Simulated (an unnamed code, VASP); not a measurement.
**Ni in VASP and in the unnamed code**

```
Ni
1.0
     0.00000    1.82490    1.82490
     1.82490    0.00000    1.82490
     1.82490    1.82490    0.00000
Ni
1
Direct
  0.00000 0.00000 0.00000
```

Alike in both runs: task single point; functional PBE; k mesh 25 × 25 × 25; occupations fermi-dirac, width 0.1 eV; no spin polarisation.

|  | VASP | unnamed code |
| --- | --- | --- |
| version | VASP 6.6.1 | unnamed code |
| potentials or method | VASP PAW PBE potentials, release 64 (Ni) | plane waves (420 eV) with PAW, scalar-relativistic |
| plane-wave cutoff (eV) | 520 | 420 |
| valence electrons in the cell | 10 | 18 |

```csv
,VASP,unnamed code,unnamed code less VASP
pressure (GPa),-16.8,-17.2,-0.32
```

With one functional, cell and mesh, what is left measures potentials, basis and numerics. The two sets of potentials don't hold the same shells in valence.

Caveats: so large a pressure means that the cell lies far from this level's equilibrium, or that cutoff or potentials fall short (VASP); the run has no spin polarisation. Spin polarisation is off, so any magnetic state and its effect on volume and gap are missing.
